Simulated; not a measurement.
Computed with DFT PBE, scalar-relativistic, plane waves, PAW. Settings: cutoff 420 eV, Γ-centred meshes spaced at most about 0.3 Å⁻¹, and about 0.25 Å⁻¹ or finer for metals (2π included), Gaussian smearing. No spin polarisation.

Temperature and zero-point effects are left out.

Task: Which of these relaxed structures of BeTe₃ is the lowest in energy?
A.

```
CELL_PARAMETERS angstrom
8.44147 0.00000 0.00000
-4.22074 7.31053 0.00000
0.00000 0.00000 3.56986
ATOMIC_POSITIONS crystal
Be 0.33333 0.66667 0.75000
Be 0.66667 0.33333 0.25000
Te 0.20328 0.40655 0.25000
Te 0.59345 0.79672 0.25000
Te 0.20328 0.79672 0.25000
Te 0.79672 0.59345 0.75000
Te 0.40655 0.20328 0.75000
Te 0.79672 0.20328 0.75000
```

B.

```
CELL_PARAMETERS angstrom
-3.00618 3.00618 3.00618
3.00618 -3.00618 3.00618
3.00618 3.00618 -3.00618
ATOMIC_POSITIONS crystal
Be 0.00000 0.00000 0.00000
Te 0.00000 0.50000 0.50000
Te 0.50000 0.00000 0.50000
Te 0.50000 0.50000 0.00000
```

C.

```
CELL_PARAMETERS angstrom
5.32117 0.00000 0.00000
-2.66059 4.60827 0.00000
0.00000 0.00000 4.68556
ATOMIC_POSITIONS crystal
Be 0.00000 0.00000 0.50000
Te 0.33333 0.66667 0.50000
Te 0.66667 0.33333 0.50000
Te 0.00000 0.00000 0.00000
```

Result: A. The next of these, B, lies 60 meV/atom higher. Forms: A P6_3/mmc; B Im-3m; C P6/mmm. Counting Te atoms around Be (those within 1.25 times the shortest such distance or 1.15 times the sum of covalent radii; the shortest distance is added where it exceeds 1.18 times the sum of covalent radii): A has Be 6; B has Be 6 from 3.0 Å; C has Be 2. B holds Te–Te bonds in all directions (shortest 3.01 Å) (bonds between like non-metal atoms; other contacts aren't counted). All come from invented guesses. The lowest form computed isn't among them: it has space group P-6m2 (No. 187), 25.4 Å³/atom and lies 45 meV/atom below the best shown. Even the lowest of the cells shown lies +0.23 eV/atom against the elements.

Weakly bound directions are ill-defined at this level, which has no dispersion term (P6/mmm), and this can change margins and order among such cells. Spin–orbit coupling, which can matter for Te, is left out. Cells relaxed within their symmetry can be saddle points. Some structure types and database cells were kept out of the candidates from the start, so a known form may be missing.
